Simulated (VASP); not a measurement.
# GaP: single point with PBE

GaP:

```
CELL_PARAMETERS angstrom
3.84211 0.00000 0.00000
-1.92106 3.32737 0.00000
0.00000 0.00000 6.47450
ATOMIC_POSITIONS crystal
Ga 0.33333 0.66667 0.00174
Ga 0.66667 0.33333 0.50174
P 0.33333 0.66667 0.37326
P 0.66667 0.33333 0.87326
```

The cell was built by a generator and needn't be a form met in nature.

The cell isn't the ideal one: uniaxial_z strain +2.2%.

```yaml
Program: VASP 6.6.1
Task: single point
Functional: PBE
Potentials_or_basis: VASP PAW PBE potentials, release 64 (Ga_d, P)
Cutoff: 520 eV
k_mesh: 12 × 12 × 4
Occupations: fermi-dirac, width 0.02 eV
Spin: no spin polarisation
Dipole_correction: no
Further_INCAR_settings: ALGO = Fast; EDIFF = 1e-06; NBANDS = 26
```

```
Pressure               : 0.7 GPa
Largest force          : 0.014 eV/Å
Band gap on the k mesh : 1.51 eV, direct
```

Forces in eV/Å, atoms in the order of the input:
```
Ga   0.000  0.000  0.014
Ga   0.000  0.000  0.014
P    0.000  0.000 -0.014
P    0.000  0.000 -0.014
```

Stress tensor (GPa, compression positive):
```
 1.76  0.00  0.00
 0.00  1.76  0.00
 0.00  0.00 -1.54
```

Levels at points of the mesh, in eV from the valence-band top:
| k point | band 15 | band 16 | band 17 | band 18 | band 19 | band 20 | band 21 | band 22 |
| --- | --- | --- | --- | --- | --- | --- | --- | --- |
| (0.00, 0.00, 0.00) | -1.14 | -0.32 | 0.00 | 0.00 | 1.51 | 1.52 | 3.72 | 3.72 |
| (0.50, 0.00, 0.00) | -4.13 | -2.63 | -2.44 | -1.21 | 1.62 | 2.71 | 3.65 | 4.63 |
| (0.00, 0.00, 0.50) | -0.64 | -0.64 | -0.64 | -0.64 | 2.21 | 2.21 | 4.46 | 4.46 |
| (0.50, 0.00, 0.50) | -2.25 | -2.25 | -2.03 | -2.03 | 1.58 | 1.58 | 3.01 | 3.01 |

Wall time 77 s on 1 thread of Intel(R) Xeon(R) 6975P-C (Granite Rapids), with other jobs on the host, peak memory 0.26 GiB.

A k mesh can miss the band edges.
